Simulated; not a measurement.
**Energy ranking of WCl structures**

Method: DFT PBE, scalar-relativistic, plane waves, PAW. All cells share a 420 eV cutoff and Γ-centred k meshes spaced at most about 0.3 Å⁻¹ (about 0.25 or finer for metals, 2π included). Cells run with spin keep no moment; the others have no spin polarisation.

The zero of energy is the elements' standard structures at the same level (Cl₂ as a molecule); no fitted shifts are applied.

These are static total energies at zero pressure. The comparison covers the computed candidates alone. The k mesh leaves some 4 meV/atom of noise in the energy of each metallic cell. Weakly bound directions are ill-defined at this level, which has no dispersion term (C2/m, R-3m at 22.2 Å³/atom, R-3m at 22.3 Å³/atom), and this can change margins and order among such cells. Spin–orbit coupling, which can matter for W, is left out.

Invented guesses were relaxed alike, and ends that match in structure were merged. ΔE counts from the first row. Coordination counts Cl atoms around W (those within 1.25 times the shortest such distance or 1.15 times the sum of covalent radii). The ends were matched against large subsets of the Crystallography Open Database and the Materials Project, so a missing match doesn't prove that a structure is unreported.

```json
{"#": "1", "reached from": "a relaxed cell, shaken at random and relaxed again", "type and space group": "C2/m (No. 12)", "atoms": "4", "Å³/atom": "21.0", "coordination": "W 3", "ΔE (meV/atom)": "0", "gap on mesh (eV)": "0.00", "in databases": "no match"}
{"#": "2", "reached from": "a cell proposed by chemical analogy", "type and space group": "R-3m (No. 166)", "atoms": "4", "Å³/atom": "22.2", "coordination": "W 3", "ΔE (meV/atom)": "175", "gap on mesh (eV)": "0.00", "in databases": "no match"}
{"#": "3", "reached from": "TePt type (R-3m)", "type and space group": "R-3m (No. 166)", "atoms": "4", "Å³/atom": "22.3", "coordination": "W 3", "ΔE (meV/atom)": "175", "gap on mesh (eV)": "0.00", "in databases": "no match"}
{"#": "4", "reached from": "CuAu (L1_0) type (P4/mmm)", "type and space group": "P4/mmm (No. 123)", "atoms": "2", "Å³/atom": "16.2", "coordination": "W 8", "ΔE (meV/atom)": "1773", "gap on mesh (eV)": "0.00", "in databases": "no match"}
```

The lowest: Space group C2/m (No. 12), monoclinic, a = 5.501 Å, b = 3.176 Å, c = 9.615 Å, β = 90.6°. Around W lie 3 Cl at 2.58 Å and 3 W at 2.60–2.61 Å; Cl has 3 W at 2.58 Å. Its energy over the elements is −0.27 eV/atom. A negative formation energy is needed for stability but isn't enough: competing phases decide. An observed structure of this formula, if there is one, may be missing.

```yaml
crystal:
  lattice:
    - [2.75072, -1.58782, 0.00000]
    - [2.75072, 1.58782, 0.00000]
    - [-0.10316, 0.00000, 9.61458]
  atoms:
    - { symbol: W, position: [0.66924, 0.66924, 0.59604] }
    - { symbol: W, position: [0.33076, 0.33076, 0.40396] }
    - { symbol: Cl, position: [0.33939, 0.33939, 0.78513] }
    - { symbol: Cl, position: [0.66061, 0.66061, 0.21487] }
```

The second: Space group R-3m (No. 166), trigonal, a = 3.276 Å, c = 28.647 Å. W is surrounded by 3 W at 2.53 Å, 3 Cl at 2.70 Å and 6 W at 3.28 Å; around Cl lie 3 W at 2.70 Å and 6 Cl at 3.28 Å. Counting Cl atoms around W, the first and the second both have W 3. Cells relaxed within their symmetry can be saddle points.

Space group R-3m:H (No. 166). a = 3.276 Å, b = 3.276 Å, c = 28.647 Å, α = 90.00°, β = 90.00°, γ = 120.00°
| atom | site | symmetry | x | y | z |
| --- | --- | --- | --- | --- | --- |
| W | 6c | 3m | 0.0000 | 0.0000 | 0.8040 |
| Cl | 6c | 3m | 0.6667 | 0.3333 | 0.7366 |

Some structure types and database cells were kept out of the candidates from the start, so a known form may be missing.
